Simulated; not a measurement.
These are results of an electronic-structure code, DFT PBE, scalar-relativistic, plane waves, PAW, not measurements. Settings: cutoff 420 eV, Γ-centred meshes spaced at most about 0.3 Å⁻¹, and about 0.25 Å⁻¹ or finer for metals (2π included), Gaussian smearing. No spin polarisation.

These are static total energies at zero pressure.

Two relaxed structures of InReSb₂Te:

A.

```xyz
5
Lattice="3.8484 0.0000 0.0000 -1.9242 3.3328 0.0000 0.0000 0.0000 10.9324" Properties=species:S:1:pos:R:3 pbc="T T T"
In    0.0000    0.0000    6.1791
Re    0.0000    0.0000    1.8020
Sb    0.0000    2.2219    3.4296
Sb    0.0000    2.2219    0.2876
Te    0.0000    2.2219    8.2802
```

B.

```xyz
5
Lattice="3.8617 -2.2844 0.0000 3.8617 2.2844 0.0000 -0.0846 0.0000 7.9911" Properties=species:S:1:pos:R:3 pbc="T T T"
In    0.2643    0.0000    0.2225
Re    2.8022    0.0000    1.8545
Sb    2.8278    0.0000    4.4570
Sb    5.4068    0.0000    2.1459
Te    5.4699    0.0000    6.1092
```

Task: Which form is favoured at zero pressure, and by what margin per atom?

Result: A is lower, by 119 meV/atom. A has space group P3m1 (No. 156), 28.0 Å³/atom and no gap on its mesh; B has space group Cm (No. 8), 28.2 Å³/atom and no gap. Counting Sb or Te atoms around In and Re (for each partner element, those within 1.25 times its shortest distance or 1.15 times the sum of covalent radii, where it is the nearest in units of that sum or under 1.3; a plus sign parts groups by distance over the sum of covalent radii), A has In 3+3, Re 6 and B has In 6, Re 4. Even the lower one lies +0.28 eV/atom against the reference forms of the elements (uncorrected), so neither is stable at this level. In A, around In lie 3 Te at 3.06 Å and 3 Sb at 3.54 Å; Re is surrounded by 6 Sb at 2.69–2.75 Å; Sb on its first site is surrounded by 3 Re at 2.75 Å and 1 Sb at 3.14 Å; around Te lie 1 Sb at 2.94 Å and 3 In at 3.06 Å; 1 more site not described. In B, In has 3 Re at 3.02–3.10 Å, 1 Te at 3.22 Å, 3 Sb at 3.22–3.25 Å and 2 Te at 3.42 Å; around Re lie 4 Sb at 2.60–2.62 Å and 3 In at 3.02–3.10 Å; Sb on its first site is surrounded by 1 Re at 2.60 Å and 3 Te at 3.07–3.12 Å; around Te lie 3 Sb at 3.07–3.12 Å, 1 In at 3.22 Å and 2 In at 3.42 Å; 1 more site not described. Both come from invented guesses. The lowest form computed isn't among them: it has space group P3m1 (No. 156), 28.1 Å³/atom and lies 74 meV/atom below the best shown.

Spin–orbit coupling, which can matter for Re, Sb and Te, is left out. Cells relaxed within their symmetry can be saddle points. Some candidate types were left out of the draw beforehand, so a known form may be missing.
